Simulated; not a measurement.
**CuSe2, a known structure type with other elements, at an estimated volume**

```
CELL_PARAMETERS angstrom
1.63855 2.83804 0.00000
-1.63855 2.83804 0.00000
0.00000 0.00000 12.74436
ATOMIC_POSITIONS crystal
Cu 0.33330 0.33340 0.25000
Cu 0.66660 0.66670 0.75000
Se 0.33330 0.33340 0.62300
Se 0.66660 0.66670 0.12300
Se 0.33330 0.33340 0.87700
Se 0.66670 0.66670 0.37700
```

Single point with PBE, spin-orbit coupling. Cutoff 420 eV, PAW datasets, 9×9×2 Γ-centred k mesh, cold filling (width 0.1593 eV).

The state carries no moments; the state need not be the lowest.

Forces: The largest is on Se3 (and as large on other atoms): 0.06 eV/Å, components (0.00, 0.00, -0.06). It makes 131° with the line to a nearest neighbour, Cu2 at 2.49 Å.
Electronic structure: It is a metal, with about 5 states/eV a cell as the mean within 0.25 eV of the Fermi level, mostly Se p (81 %) and Cu d (15 %).
Stress: The pressure is 1.9 GPa (compression positive), so with the atoms held at these fractions the cell would first expand. The principal stresses 0.8, 2.4, 2.4 GPa differ, so its shape would change too.
Formation energy: 0.20 eV an atom against the elements' usual phases (free molecules for gases, crystals otherwise, with no correction for O₂ or N₂), so at this geometry it isn't bound against them. Relaxing would lower it.
Charges: Bader charges in e: Cu +0.44, Se -0.22. In the mean Cu gives up most and Se takes most.

Origin: a known structure type with other elements, at an estimated volume, so it need not be a known compound. Caveats: wide smearing; the SCF threshold is loose for a stress.

The run behind this (6 atoms in its input) needed 2.1 min on 2 threads (processor not recorded). The program was a development build.
